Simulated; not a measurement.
Method: DFT PBE, scalar-relativistic, plane waves, PAW. All cells share a 420 eV cutoff and Γ-centred k meshes spaced at most about 0.3 Å⁻¹ (about 0.25 or finer for metals, 2π included). No spin polarisation.

All energies are static (0 K, no zero-point motion).

Two relaxed structures of MgTe₅:

A.

```
Mg Te
1.0
     7.16285    0.00000    0.00000
    -3.58142    6.20321    0.00000
     0.00000    0.00000    4.13934
Mg Te
1 5
Direct
  0.00000 0.00000 0.00000
  0.31385 0.00000 0.50000
  0.68615 0.68615 0.50000
  0.00000 0.31385 0.50000
  0.33333 0.66667 0.00000
  0.66667 0.33333 0.00000
```

B.

```
Mg Te
1.0
     6.41058    0.00000    0.00000
    -3.20529    5.55173    0.00000
     0.00000    0.00000    5.48129
Mg Te
1 5
Direct
  0.00000 0.00000 0.00000
  0.00000 0.50000 0.50000
  0.33333 0.66667 0.00000
  0.66667 0.33333 0.00000
  0.50000 0.00000 0.50000
  0.50000 0.50000 0.50000
```

Question: Which is lower in energy, and by how much?

Answer: A is lower, by 0.32 eV/atom. A has space group P-62m (No. 189), 30.7 Å³/atom and no gap on its mesh; B has the CaCu5 type, space group P6/mmm (No. 191), 32.5 Å³/atom and no gap. Counting Te atoms around Mg (those within 1.25 times the shortest such distance or 1.15 times the sum of covalent radii, 1.27 where that leaves under three; a plus sign parts nearer from farther groups; the shortest distance is added where it exceeds 1.18 times the sum of covalent radii), A has Mg 6 and B has Mg 6+12 from 3.7 Å. The denser one is the lower, and pressure would at first widen the difference. Both come from invented guesses. The lowest form computed isn't among them: it has space group P4/mmm (No. 123), 36.3 Å³/atom and lies 170 meV/atom below the best shown.

Spin–orbit coupling, which can matter for Te, is left out. Cells relaxed within their symmetry can be saddle points. Some candidate types were left out of the draw beforehand, so a known form may be missing.
